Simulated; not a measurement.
Input

```yaml
crystal:
  lattice:
    - [2.6228556566, 0.0, 0.0]
    - [-1.3114278283, 2.2714596291, 0.0]
    - [0.0, 0.0, 9.8283402331]
  atoms:
    - { symbol: Zn, position: [1.0, 0.0, 1.0] }
    - { symbol: Zn, position: [1.0, 1.0, 0.5] }
    - { symbol: Zn, position: [0.3333333333, 0.6666666667, 0.25] }
    - { symbol: Zn, position: [0.6666666667, 0.3333333333, 0.75] }
hamiltonian:
  xc: rpbe
  pseudopotentials:
    kind: paw
    paw:
      Zn: "pseudopotentials/Zn.paw"
basis:
  ecutwfc: 420
  fft_grid_basis: typed
kpoints:
  mp_grid: { grid: [15, 15, 4], shift: [0, 0, 0] }
magnetization:
  spin_polarized: false
scf:
  occupations: { method: fermi_dirac, width: 0.1 }
  lower_state_search: "off"
output:
  stress: true
```

Terminal output

```
Engine: dft, aarch64-unknown-linux-gnu
Pseudopotentials: kind: paw
Pseudopotential: Zn, paw, valence charge 12, recommended cutoff 420 eV (normal) 
Functional definition: RPBE
  parameter kappa = 0.804
  parameter beta = 0.06672455060314922
  exchange = rpbe_x(kappa = kappa, mu = beta*pi^2/3)
  correlation = pbe_c(beta = beta)
Crystal: 4 atoms, lattice volume = 58.554 Å³
Basis set: ecut = 420 eV, 1167 PW (Γ)
Bands: 28, of which v1, the nominal top of the filled ones, is band 24 counted from 1 (23 counted from 0)
Symmetry: 24 space group operations
Space group: P63/mmc (ITA 194), of the structure as read, at distance tolerance 3.9e-5 Å
k-points: 81 of 900
Non-local potential: Zn, projectors of the file, l = 0: 2, l = 1: 2, l = 2: 3, l = 3: 1
PAW form: soft (Blöchl's): semilocal exchange-correlation on the pseudo side does not see the compensation charge
PAW frozen core: Zn, regenerated for the run's functional, and the local potential with it (the file was generated under x = pbe(κ = 0.804, μ = 0.2195149727645171), c = pbe(β = 0.06672455060314922))
PAW one-centre angular grid: Zn, 590 points (default); XC on 64 Gauss nodes
Initial density: superposition of atomic densities (neutral atoms: chi_scale 0, normalization atom), corrected by the library's trained network
Initial wavefunctions: pseudopotential atomic-orbital guess
Functional: x = rpbe, c = pbe(β = 0.06672455060314922)
SCF iter   1: F=—  HF=-13297.654225 eV  |F-HF|=—  |Δ(HF+E_count)|=         —  Δρ=5.35e-3  dr2=7.05e-3  ethr=1.77e-3  ⟨swp⟩=5.7  Hψ=9380  notcnv=0
SCF iter   2: F=—  HF=-13297.652458 eV  |F-HF|=—  |Δ(HF+E_count)|=   1.77e-3  Δρ=1.37e-3  dr2=9.23e-4  ethr=1.47e-5  ⟨swp⟩=2.0  Hψ=4854  notcnv=0
SCF iter   3: F=—  HF=-13297.651932 eV  |F-HF|=—  |Δ(HF+E_count)|=   5.26e-4  Δρ=8.60e-4  dr2=1.98e-4  ethr=1.92e-6  ⟨swp⟩=2.0  Hψ=4186  notcnv=0
SCF iter   4: F=—  HF=-13297.652038 eV  |F-HF|=—  |Δ(HF+E_count)|=   1.07e-4  Δρ=4.05e-4  dr2=1.31e-4  ethr=4.13e-7  ⟨swp⟩=2.1  Hψ=4122  notcnv=0
SCF iter   5: F=—  HF=-13297.652002 eV  |F-HF|=—  |Δ(HF+E_count)|=   3.66e-5  Δρ=8.00e-5  dr2=2.04e-6  ethr=2.72e-7  ⟨swp⟩=2.1  Hψ=3889  notcnv=0
SCF iter   6: F=—  HF=-13297.652003 eV  |F-HF|=—  |Δ(HF+E_count)|=   1.02e-6  Δρ=1.93e-5  dr2=1.55e-7  ethr=4.25e-9  ⟨swp⟩=2.0  Hψ=4088  notcnv=0
SCF iter   7: F=-13297.652003 eV  HF=-13297.652003 eV  |F-HF|=1.55e-8  |Δ(HF+E_count)|=   1.32e-7  Δρ=8.66e-6  dr2=2.46e-8  ethr=2.08e-10  ⟨swp⟩=4.4  Hψ=8891  notcnv=0
SCF 1 converged in 7 iterations: F = -13297.652003 eV  dr2 = 2.46e-8
SCF converged after 7 iterations
Free energy (F): -13297.652003 eV
Harris-Foulkes:  -13297.652003 eV  (|F-HF|=1.55e-8)
Internal energy: -13297.627709 eV  (E = F + TS)
E sigma→0 (E₀):  -13297.639856 eV
Entropy (-TS):   -0.024294 eV (-6.074 meV/atom)
Fermi energy:    11.840896 eV
--- Per-component energies (eV) ---
  E_band       = 225.313601
  E_kinetic    = 524.687472
  E_local      = -6050.748590  (includes V_loc(G=0)·N_el)
  E_nonlocal   = 2440.146509
  E_hartree    = 2541.561429
  E_xc         = -553.349083
  E_vxc        = -210.101481  (∫ρ·V_xc dr)
  E_paw        = -7318.180947  (= ΣΔE_a)
  E_vpaw       = -1561.807249  (= ΣTr[D̂ρ^β])
  E_aug_tail   = -0.001450  (compensation charges beyond the density's cutoff)
  E_ewald      = -4881.447069
  E_core_change = -0.295980  (= ΣΔE_core)
  E_smearing   = -0.024294  (= −TS)
  E_closure    = -0.000000  (closes the sum)
  Σ components = -13297.652003   (vs F -13297.652003, Δ=0.00e0)
--- Stress (GPa, compression-positive) ---
        6.276330      -0.000000       0.000000
       -0.000000       6.276330      -0.000000
        0.000000      -0.000000       6.937182
  P = ⅓ Tr σ = 6.4966 GPa (64.966 kbar)
```

Run time: the RPBE equation of state behind this (4 atoms in its input) needed 3.8 s on 2 threads (processor not recorded). The program was a development build.
